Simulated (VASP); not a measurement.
# Li2O in VASP: work function with r2SCAN+rVV10

Aim: the work function of Li2O with r2SCAN+rVV10.

All numbers are computed with VASP 6.6.1; they aren't measurements. Logs are shortened: lines on timing, memory, paths and dates and some standing lists are left out, and cuts for length are marked.

## (1) Starting point

The cell holds a slab with vacuum, 15 atoms: a = 3.224 Å, b = 3.224 Å, c = 25.846 Å, α = 90.00°, β = 90.00°, γ = 120.00°.

The cell was built by a generator and needn't be a form met in nature.

## (2) Work function, r2SCAN+rVV10

File INCAR:

```
SYSTEM = Li2O
  PREC = Accurate
  ENCUT = 520
  EDIFF = 1E-6
  ISMEAR = 0
  SIGMA = 0.03
  LREAL = .FALSE.
  LASPH = .TRUE.
  NELM = 100
  ALGO = Normal
  ISIF = 2
  LWAVE = .FALSE.
  LCHARG = .TRUE.
  LDIPOL = .TRUE.
  IDIPOL = 3
  DIPOL = 0.5 0.5 0.500
  METAGGA = R2SCAN
  LMIXTAU = .TRUE.
  LUSE_VDW = .TRUE.
  IVDW_NL = 2
  BPARAM = 11.95
  CPARAM = 0.0093
  LVHAR = .TRUE.
  LVACPOTAV = .TRUE.
  KPAR = 4
```

File KPOINTS:

```
Automatic mesh
0
G
  11 11 1
  0 0 0
```

File POSCAR:

```
Li2O                                    
1.0
    3.2241523700      0.0000000000      0.0000000000
   -1.6120761900      2.7921978500      0.0000000000
    0.0000000000      0.0000000000     25.8462420900
  Li              O             
    10     5
Direct
     0.0000000000000000    0.0000000000000000    0.2706204959503841
     0.3333330000000032    0.6666669999999968    0.3209681228843628
     0.6666669999999968    0.3333330000000032    0.3723028292952558
     0.0000000000000000    0.0000000000000000    0.4233576045390702
     0.3333330000000032    0.6666669999999968    0.4743412426728658
     0.6666669999999968    0.3333330000000032    0.5256587573271342
     0.0000000000000000    0.0000000000000000    0.5766423954609298
     0.3333330000000032    0.6666669999999968    0.6276971707047438
     0.6666669999999968    0.3333330000000032    0.6790318771156373
     0.0000000000000000    0.0000000000000000    0.7293795040496160
     0.6666669999999968    0.3333330000000032    0.2951654023662235
     0.3333330000000032    0.6666669999999968    0.3977937556409131
     0.0000000000000000    0.0000000000000000    0.4999980799999975
     0.6666669999999968    0.3333330000000032    0.6022024143590898
     0.3333330000000032    0.6666669999999968    0.7048345976337769
```

Potentials or basis: VASP PAW PBE potentials, release 64 (Li_sv, O).

Command:

```console
$ cat potpaw_PBE.64/Li_sv/POTCAR potpaw_PBE.64/O/POTCAR > POTCAR
$ mpirun -np 4 vasp_std > vasp.out
```

OUTCAR:

```text
SYSTEM = Li2O
   PREC = Accurate
   ENCUT = 520
   EDIFF = 1E-6
   ISMEAR = 0
   LREAL = .FALSE.
   LASPH = .TRUE.
   NELM = 100
   ISIF = 2
   METAGGA = R2SCAN
   IVDW_NL = 2
   BPARAM = 11.95

 ion  position               nearest neighbor table
   1  0.000  0.000  0.271-  11 1.97  11 1.97  11 1.97   2 2.27   2 2.27   2 2.27
   2  0.333  0.667  0.321-  11 1.98  11 1.98  11 1.98  12 1.99   1 2.27   1 2.27   1 2.27   3 2.29
                             3 2.29   3 2.29
   3  0.667  0.333  0.372-  12 1.97  12 1.97  12 1.97  11 1.99   4 2.28   4 2.28   4 2.28   2 2.29
                             2 2.29   2 2.29
   4  0.000  0.000  0.423-  12 1.98  12 1.98  12 1.98  13 1.98   5 2.28   5 2.28   5 2.28   3 2.28
                             3 2.28   3 2.28
   5  0.333  0.667  0.474-  13 1.98  13 1.98  13 1.98  12 1.98   4 2.28   4 2.28   4 2.28   6 2.29
                             6 2.29   6 2.29
   6  0.667  0.333  0.526-  13 1.98  13 1.98  13 1.98  14 1.98   7 2.28   7 2.28   7 2.28   5 2.29
                             5 2.29   5 2.29
   7  0.000  0.000  0.577-  14 1.98  14 1.98  14 1.98  13 1.98   6 2.28   6 2.28   6 2.28   8 2.28
                             8 2.28   8 2.28
   8  0.333  0.667  0.628-  14 1.97  14 1.97  14 1.97  15 1.99   7 2.28   7 2.28   7 2.28   9 2.29
                             9 2.29   9 2.29
   9  0.667  0.333  0.679-  15 1.98  15 1.98  15 1.98  14 1.99  10 2.27  10 2.27  10 2.27   8 2.29
                             8 2.29   8 2.29
  10  0.000  0.000  0.729-  15 1.97  15 1.97  15 1.97   9 2.27   9 2.27   9 2.27
  11  0.667  0.333  0.295-   1 1.97   1 1.97   1 1.97   2 1.98   2 1.98   2 1.98   3 1.99
  12  0.333  0.667  0.398-   3 1.97   3 1.97   3 1.97   4 1.98   4 1.98   4 1.98   5 1.98   2 1.99

  13  0.000  0.000  0.500-   5 1.98   5 1.98   5 1.98   6 1.98   6 1.98   6 1.98   4 1.98   7 1.98

  14  0.667  0.333  0.602-   8 1.97   8 1.97   8 1.97   7 1.98   7 1.98   7 1.98   6 1.98   9 1.99

  15  0.333  0.667  0.705-  10 1.97  10 1.97  10 1.97   9 1.98   9 1.98   9 1.98   8 1.99

  LATTYP: Found a hexagonal cell.
 ALAT       =     3.2241523700
 C/A-ratio  =     8.0164456030

  Lattice vectors:

 A1 = (   3.2241523700,   0.0000000000,   0.0000000000)
 A2 = (  -1.6120761900,   2.7921978500,   0.0000000000)
 A3 = (   0.0000000000,   0.0000000000,  25.8462420900)

Analysis of symmetry for initial positions (statically):
=====================================================================
 Subroutine PRICEL returns:
 Original cell was already a primitive cell.

 Routine SETGRP: Setting up the symmetry group for a
 hexagonal supercell.

 Subroutine GETGRP returns: Found 12 space group operations
 (whereof 12 operations were pure point group operations)
 out of a pool of 24 trial point group operations.

The static configuration has the point symmetry D_3d.

Analysis of symmetry for dynamics (positions and initial velocities):
=====================================================================
 Subroutine PRICEL returns:
 Original cell was already a primitive cell.

 Routine SETGRP: Setting up the symmetry group for a
 hexagonal supercell.

 Subroutine GETGRP returns: Found 12 space group operations
 (whereof 12 operations were pure point group operations)
 out of a pool of 24 trial point group operations.

The dynamic configuration has the point symmetry D_3d.

 Subroutine INISYM returns: Found 12 space group operations
 (whereof 12 operations are pure point group operations),
 and found     1 'primitive' translations

----------------------------------------------------------------------------------------

                                     Primitive cell

  volume of cell :     232.6801

  direct lattice vectors                    reciprocal lattice vectors
     3.224152370  0.000000000  0.000000000     0.310159039  0.179070406  0.000000000
    -1.612076190  2.792197850  0.000000000     0.000000000  0.358140810  0.000000000
     0.000000000  0.000000000 25.846242090     0.000000000  0.000000000  0.038690344

  length of vectors
     3.224152370  3.224152365 25.846242090     0.358140810  0.358140810  0.038690344

  position of ions in fractional coordinates (direct lattice)
     0.000000000  0.000000000  0.270620496
     0.333333000  0.666667000  0.320968123
     0.666667000  0.333333000  0.372302829
     0.000000000  0.000000000  0.423357605
     0.333333000  0.666667000  0.474341243
     0.666667000  0.333333000  0.525658757
     0.000000000  0.000000000  0.576642395
     0.333333000  0.666667000  0.627697171
     0.666667000  0.333333000  0.679031877
     0.000000000  0.000000000  0.729379504
     0.666667000  0.333333000  0.295165402
     0.333333000  0.666667000  0.397793756
     0.000000000  0.000000000  0.499998080
     0.666667000  0.333333000  0.602202414
     0.333333000  0.666667000  0.704834598

  ion indices of the primitive-cell ions
   primitive index   ion index
                 1           1
                 2           2
                 3           3
                 4           4
                 5           5
                 6           6
                 7           7
                 8           8
                 9           9
                10          10
                11          11
                12          12
                13          13
                14          14
                15          15

----------------------------------------------------------------------------------------

 KPOINTS: Automatic mesh

Automatic generation of k-mesh.
 Grid dimensions read from file:
 generate k-points for:   11   11    1

 Generating k-lattice:

  Cartesian coordinates                     Fractional coordinates (reciprocal lattice)
     0.028196276  0.016279128  0.000000000     0.090909091 -0.000000000  0.000000000
     0.000000000  0.032558255  0.000000000     0.000000000  0.090909091  0.000000000
     0.000000000  0.000000000  0.038690344     0.000000000  0.000000000  1.000000000

  Length of vectors
     0.032558255  0.032558255  0.038690344

  Shift w.r.t. Gamma in fractional coordinates (k-lattice)
     0.000000000  0.000000000  0.000000000

 Subroutine IBZKPT returns following result:
 ===========================================

 Found     16 irreducible k-points:

 Following reciprocal coordinates:
            Coordinates               Weight
  0.000000  0.000000  0.000000      1.000000
  0.090909 -0.000000  0.000000      6.000000
  0.181818 -0.000000  0.000000      6.000000
  0.272727 -0.000000  0.000000      6.000000
  0.363636  0.000000  0.000000      6.000000
  0.454545 -0.000000  0.000000      6.000000
[... 8 lines left out ...]
  0.272727  0.272727  0.000000      6.000000
  0.363636  0.272727  0.000000      6.000000
   k-points           NKPTS =     16   k-points in BZ     NKDIM =     16   number of bands    NBANDS=     38
   number of dos      NEDOS =    301   number of ions     NIONS =     15
   total plane-waves  NPLWV = 110592
   dimension x,y,z NGX =    24 NGY =   24 NGZ =  192
   dimension x,y,z NGXF=    48 NGYF=   48 NGZF=  384
   ions per type =              10   5
   NGX,Y,Z   is equivalent  to a cutoff of  12.38, 12.38, 12.35 a.u.
   NGXF,Y,Z  is equivalent  to a cutoff of  24.75, 24.75, 24.70 a.u.
 SYSTEM =  Li2O
   PREC   = accura    normal or accurate (medium, high low for compatibility)
   ISTART =      0    job   : 0-new  1-cont  2-samecut
   ICHARG =      2    charge: 1-file 2-atom 10-const
   ISPIN  =      1    spin polarized calculation?
   LNONCOLLINEAR =      F non collinear calculations
   LSORBIT =      F    spin-orbit coupling
   LASPH  =      T    aspherical Exc in radial PAW
   ENCUT  =  520.0 eV  38.22 Ry    6.18 a.u.   5.99  5.99 48.06*2*pi/ulx,y,z
   NELM   =    100;   NELMIN=  2; NELMDL= -5     # of ELM steps
   EDIFF  = 0.1E-05   stopping-criterion for ELM
   LREAL  =      F    real-space projection
   EDIFFG = 0.1E-04   stopping-criterion for IOM
   NSW    =      0    number of steps for IOM
   IBRION =     -1    ionic relax: 0-MD 1-quasi-New 2-CG
   NFREE  =      0    steps in history (QN), initial steepest desc. (CG)
   ISIF   =      2    stress and relaxation
   ISYM   =      2    0-nonsym 1-usesym 2-fastsym
   POTIM  = 0.5000    time-step for ionic-motion
   TEBEG  =    0.0;   TEEND  =   0.0 temperature during run
   PSTRESS=    0.0 pullay stress
   NELECT =      60.0000    total number of electrons
   NUPDOWN=      -1.0000    fix difference up-down
   EMIN   =  10.00;   EMAX   =-10.00  energy-range for DOS
   EFERMI =   0.00;   METHOD = LEGACY
   ISMEAR =     0;   SIGMA  =   0.03  broadening in eV -4-tet -1-fermi 0-gaus
   EFERMI_NEDOS =   21; number of points for ismear=-14 and -15
   IALGO  =     38    algorithm
   IMIX   =      4    mixing-type and parameters
     AMIX     =   0.40;   BMIX     =  1.00
     AMIX_MAG =   1.60;   BMIX_MAG =  1.00
  volume/ion in A,a.u.               =      15.51       104.68
  Fermi-wavevector in a.u.,A,eV,Ry     =   1.042011  1.969115 14.773021  1.085786
  Thomas-Fermi vector in A             =   2.176657
   LORBIT       =      0    0 simple, 1 ext, 2 COOP (PROOUT), +10 PAW based schemes
   METAGGA = R2SCAN    functional components
   LHFCALC =     F    Hartree Fock is set to
   AEXX    =    0.0000 exact exchange contribution
   IVDW_NL    =     2    kernel type
   BPARAM     =11.9500
   IVDW    =     0    specifies the selected vdW correction
   LEPSILON=     F    determine dielectric tensor
   LRPA    =     F    only Hartree local field effects (RPA)
 non-spin polarized calculation
 Gauss-broadening in eV      SIGMA  =   0.03
  energy-cutoff  :      520.00
  volume of cell :      232.68
 maximum number of plane-waves:      6318
 NGX is ok and might be reduce to    24
   NGX = 11   NGY = 11   NGZ = 97

 number of electron      60.0000098 magnetization

 dipolmoment           0.000000      0.000000      0.000796 electrons x Angstroem

 Free energy of the ion-electron system (eV)
  ---------------------------------------------------
  ext. energy  EPLUGINS =         0.00000000
  ---------------------------------------------------
  free energy    TOTEN  =       -81.50709718 eV

  energy without entropy =      -81.50709718  energy(sigma->0) =      -81.50709718

 E-fermi :  -1.1453     XC(G=0):  -5.8414

 val. band max:       -1.4178482935   @ k =   0.0000   0.0000   0.0000
 cond. band min:       1.8977209176   @ k =   0.0000   0.0000   0.0000
 fundamental gap:      3.3155692112
 Fermi energy:        -1.1452844303

 k-point     1 :       0.0000    0.0000    0.0000
  band No.  band energies     occupation
      1     -46.0473      2.00000
      2     -46.0313      2.00000
      3     -45.6405      2.00000
      4     -45.6013      2.00000
      5     -45.5394      2.00000
      6     -45.4752      2.00000
[... 30 lines left out ...]
     37       5.8724      0.00000
     38       6.9454      0.00000
[... 613 lines left out ...]
     37       7.5550      0.00000
     38       7.5928      0.00000

------------------------ aborting loop because EDIFF is reached ----------------------------------------

  FORCE on cell =-STRESS in cart. coord.  units (eV):
  Direction    XX          YY          ZZ          XY          YZ          ZX
  --------------------------------------------------------------------------------------
  -------------------------------------------------------------------------------------
  Total       -1.8935638     -1.8935638     -0.4763234      0.0000000      0.0000000     -0.0000000
  in kB      -13.0386122    -13.0386121     -3.2798454      0.0000000      0.0000000     -0.0000000
  external PRESSURE =      -9.7856899 kB  Pullay stress =       0.0000000 kB

 VOLUME and BASIS-vectors are now :
 -----------------------------------------------------------------------------
  energy-cutoff  :      520.00
  volume of cell :      232.68
      direct lattice vectors                 reciprocal lattice vectors
     3.224152370  0.000000000  0.000000000     0.310159039  0.179070406  0.000000000
    -1.612076190  2.792197850  0.000000000     0.000000000  0.358140810  0.000000000
     0.000000000  0.000000000 25.846242090     0.000000000  0.000000000  0.038690344

 POSITION                                       TOTAL-FORCE (eV/Angst)
 -----------------------------------------------------------------------------------
      0.00000      0.00000      6.99452        -0.000000     -0.000000      0.009242
     -0.00000      1.86147      8.29582         0.000000     -0.000000     -0.004015
      1.61208      0.93073      9.62263        -0.000000      0.000000     -0.006033
      0.00000      0.00000     10.94220        -0.000000      0.000000     -0.002317
     -0.00000      1.86147     12.25994         0.000000     -0.000000     -0.000476
      1.61208      0.93073     13.58630        -0.000000      0.000000      0.000476
      0.00000      0.00000     14.90404        -0.000000      0.000000      0.002317
     -0.00000      1.86147     16.22361        -0.000000     -0.000000      0.006033
      1.61208      0.93073     17.55042        -0.000000      0.000000      0.004015
      0.00000      0.00000     18.85172        -0.000000      0.000000     -0.009242
      1.61208      0.93073      7.62892        -0.000000      0.000000     -0.004246
     -0.00000      1.86147     10.28147        -0.000000      0.000000     -0.004147
      0.00000      0.00000     12.92307        -0.000000      0.000000     -0.000000
      1.61208      0.93073     15.56467         0.000000     -0.000000      0.004147
     -0.00000      1.86147     18.21733         0.000000     -0.000000      0.004246
 -----------------------------------------------------------------------------------
    total drift:                                0.000000      0.000000      0.251106

  FREE ENERGIE OF THE ION-ELECTRON SYSTEM (eV)
  ---------------------------------------------------
  free  energy   TOTEN  =       -81.5070971777 eV

  energy  without entropy=      -81.5070971777  energy(sigma->0) =      -81.50709718

 vacuum level on the upper side and lower side of the slab         2.685         2.669
```

Run time: 16 min. Hardware: 4 MPI ranks of AMD EPYC 9R45 (Zen 5), shared host; peak memory 0.78 GiB.

Results:

| Quantity | Value |
| --- | --- |
| Free energy | -81.5071 eV |
| Largest force | 0.009 eV/Å |
| Band gap on the k mesh | 3.32 eV, direct |
| Ionisation potential of the upper face | 4.10 eV |

Forces in eV/Å, atoms in the order of the input:
```
Li   0.000  0.000  0.009
Li   0.000  0.000 -0.004
Li   0.000  0.000 -0.006
Li   0.000  0.000 -0.002
Li   0.000  0.000  0.000
Li   0.000  0.000  0.000
Li   0.000  0.000  0.002
Li   0.000  0.000  0.006
Li   0.000  0.000  0.004
Li   0.000  0.000 -0.009
O    0.000  0.000 -0.004
O    0.000  0.000 -0.004
O    0.000  0.000  0.000
O    0.000  0.000  0.004
O    0.000  0.000  0.004
```

Caveat: the cutoff is under 1.25 times the usual one of these potentials, so pressure, stress and relaxed cells hold a basis-set (Pulay) error; the PAW data sets were made with another functional, which shifts forces and pressure a little. r2SCAN opens gaps a little over a GGA but as a rule still falls short of measured ones.
